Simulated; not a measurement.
Input

```yaml
crystal:
  lattice:
    - [-3.2093687975, 3.2441470105, 1.711932192]
    - [3.2441470105, -3.2093687975, 1.711932192]
    - [3.1864103019, 3.1864103019, -1.6482358312]
  atoms:
    - { symbol: Bi, position: [0.0001780374, 0.9998219626, 1.0] }
    - { symbol: Bi, position: [0.7498219626, 0.2501780374, 0.5] }
hamiltonian:
  xc: pbe
  pseudopotentials:
    kind: paw
    paw:
      Bi: "pseudopotentials/Bi.paw"
basis:
  ecutwfc: 420
  fft_grid_basis: typed
kpoints:
  mp_grid: { grid: [12, 12, 8], shift: [0, 0, 0] }
magnetization:
  spin_polarized: false
scf:
  occupations: { method: fermi_dirac, width: 0.1 }
  lower_state_search: "off"
output:
  stress: true
```

Output

```
Engine: dft, x86_64-unknown-linux-gnu
Pseudopotentials: kind: paw
Pseudopotential: Bi, paw, valence charge 15, recommended cutoff 420 eV (normal) 
Functional definition: PBE
  parameter kappa = 0.804
  parameter beta = 0.06672455060314922
  exchange = pbe_x(kappa = kappa, mu = beta*pi^2/3)
  correlation = pbe_c(beta = beta)
Crystal: 2 atoms, lattice volume = 70.777 Å³
Basis set: ecut = 420 eV, 1377 PW (Γ)
Bands: 19, of which v1, the nominal top of the filled ones, is band 15 counted from 1 (14 counted from 0)
Symmetry: 4 space group operations
Space group: C2/c (ITA 15), of the structure as read, at distance tolerance 4.1e-5 Å
k-points: 320 of 1152
Non-local potential: Bi, projectors of the file, l = 0: 2, l = 1: 2, l = 2: 2, l = 3: 2
PAW form: soft (Blöchl's): semilocal exchange-correlation on the pseudo side does not see the compensation charge
PAW one-centre angular grid: Bi, 590 points (default); XC on 64 Gauss nodes
Initial density: superposition of atomic densities (neutral atoms: chi_scale 0, normalization atom), corrected by the library's trained network
Initial wavefunctions: pseudopotential atomic-orbital guess
Functional: x = pbe(κ = 0.804, μ = 0.2195149727645171), c = pbe(β = 0.06672455060314922)
SCF iter   1: F=—  HF=-24793.014543 eV  |F-HF|=—  |Δ(HF+E_count)|=         —  Δρ=1.16e-3  dr2=1.20e-3  ethr=1.77e-3  ⟨swp⟩=6.0  Hψ=29451  notcnv=0
SCF iter   2: F=—  HF=-24793.013397 eV  |F-HF|=—  |Δ(HF+E_count)|=   1.15e-3  Δρ=7.65e-4  dr2=5.19e-4  ethr=4.02e-6  ⟨swp⟩=2.1  Hψ=13071  notcnv=0
SCF iter   3: F=—  HF=-24793.013402 eV  |F-HF|=—  |Δ(HF+E_count)|=   4.95e-6  Δρ=2.97e-4  dr2=7.43e-5  ethr=1.73e-6  ⟨swp⟩=2.7  Hψ=9993  notcnv=0
SCF iter   4: F=—  HF=-24793.013386 eV  |F-HF|=—  |Δ(HF+E_count)|=   1.58e-5  Δρ=1.66e-4  dr2=1.29e-5  ethr=2.48e-7  ⟨swp⟩=2.4  Hψ=9016  notcnv=0
SCF iter   5: F=—  HF=-24793.013384 eV  |F-HF|=—  |Δ(HF+E_count)|=   1.99e-6  Δρ=5.29e-5  dr2=1.58e-6  ethr=4.32e-8  ⟨swp⟩=2.0  Hψ=10897  notcnv=0
SCF iter   6: F=—  HF=-24793.013384 eV  |F-HF|=—  |Δ(HF+E_count)|=   3.16e-7  Δρ=3.07e-5  dr2=4.99e-7  ethr=5.28e-9  ⟨swp⟩=3.0  Hψ=11506  notcnv=0
SCF iter   7: F=-24793.013383 eV  HF=-24793.013383 eV  |F-HF|=5.89e-8  |Δ(HF+E_count)|=   2.29e-7  Δρ=1.02e-5  dr2=5.65e-8  ethr=3.33e-10  ⟨swp⟩=4.0  Hψ=26337  notcnv=0
SCF 1 converged in 7 iterations: F = -24793.013383 eV  dr2 = 5.65e-8
SCF converged after 7 iterations
Free energy (F): -24793.013383 eV
Harris-Foulkes:  -24793.013383 eV  (|F-HF|=5.89e-8)
Internal energy: -24792.972212 eV  (E = F + TS)
E sigma→0 (E₀):  -24792.992797 eV
Entropy (-TS):   -0.041172 eV (-20.586 meV/atom)
Fermi energy:    9.686041 eV
--- Per-component energies (eV) ---
  E_band       = -219.932687
  E_kinetic    = 602.578078
  E_local      = -3050.799688  (includes V_loc(G=0)·N_el)
  E_nonlocal   = 1119.289864
  E_hartree    = 984.142134
  E_xc         = -301.717708
  E_vxc        = -287.311256  (∫ρ·V_xc dr)
  E_paw        = -21326.104404  (= ΣΔE_a)
  E_vpaw       = -571.986984  (= ΣTr[D̂ρ^β])
  E_aug_tail   = -0.000871  (compensation charges beyond the density's cutoff)
  E_ewald      = -2820.359617
  E_smearing   = -0.041172  (= −TS)
  E_closure    = -0.000000  (closes the sum)
  Σ components = -24793.013383   (vs F -24793.013383, Δ=0.00e0)
--- Stress (GPa, compression-positive) ---
       -1.641998       0.155317      -0.128325
        0.155317      -1.641998      -0.128325
       -0.128325      -0.128325      -1.646748
  P = ⅓ Tr σ = -1.6436 GPa (-16.436 kbar)
```

Launched by

```sh
dft run input.yaml --threads 1 --pin off --max-ram 3584MiB --backend cpu --events-out ev --progress --plain --runs-dir out
```

On 1 thread of Intel(R) Xeon(R) Platinum 8259CL CPU @ 2.50GHz (Skylake/Cascade Lake) (shared host) this took about 34 s of wall time and 33 s of CPU time.
